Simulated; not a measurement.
Method: DFT PBE, scalar-relativistic, plane waves, PAW. Cutoff 420 eV, Γ-centred meshes of about 0.25 Å⁻¹ or finer for metals and 0.3 Å⁻¹ for insulators (2π included), Gaussian smearing. No spin polarisation.

These are static total energies at zero pressure.

Compare these two cells of Ca₃P₂, each relaxed at this level.

A.

```xyz
10
Lattice="3.6418 2.1026 6.3299 -3.6418 2.1026 6.3299 0.0000 -4.2052 6.3299" Properties=species:S:1:pos:R:3 pbc="T T T"
Ca   -2.5779   -0.2599    7.9123
Ca    1.0639    2.3625    7.9123
Ca    1.5141   -2.1026    7.9123
Ca   -1.5141    2.1026   11.0773
Ca   -1.0639   -2.3625   11.0773
Ca    2.5779    0.2599   11.0773
P     0.0000    0.0000    6.7541
P     0.0000    0.0000    2.7408
P     0.0000    0.0000   12.2356
P     0.0000    0.0000   16.2489
```

B.

```xyz
5
Lattice="4.6755 0.0000 0.0000 -2.3377 4.0491 0.0000 0.0000 0.0000 7.0376" Properties=species:S:1:pos:R:3 pbc="T T T"
Ca    0.0000    2.6994    4.6450
Ca    2.3377    1.3497    2.3926
Ca    0.0000    0.0000    0.0000
P     2.3377    1.3497    5.4223
P     0.0000    2.6994    1.6153
```

**Question.** Which would you expect to be lower, and how large is the difference?

**Answer.** B is lower, by 10 meV/atom. A has the anti-corundum type, space group R-3c (No. 167), 29.1 Å³/atom and a gap of 1.52 eV on its mesh; B has the anti-La2O3 (A sesquioxide) type, space group P-3m1 (No. 164), 26.6 Å³/atom and a gap of 1.39 eV. Counting P atoms around Ca (those within 1.25 times the shortest such distance or 1.15 times the sum of covalent radii, 1.27 where that leaves under three; a slash parts the counts of unlike sites), A has Ca 4 and B has Ca 4/6. The denser one is the lower, and pressure would at first widen the difference. Both come from trial cells of a structure search.

Kohn–Sham gaps at this level usually fall short of measured ones. With atoms moved at random, A and B came back.

Wall times, where recorded: PBE cell relaxation (2 runs, 5 to 10 atoms), 13 to 75 s each on one thread; PBE phonon run, 62 s on 3 threads. They ran on Intel Xeon 6975P-C (Granite Rapids). Launch command of the longest: `dft run input.yaml --threads 1 --pin off --max-ram 2560MiB --backend cpu --events-out ev --progress --plain --runs-dir out`. Each time covers all that its run computed. The hosts were shared, and the program was a development build.
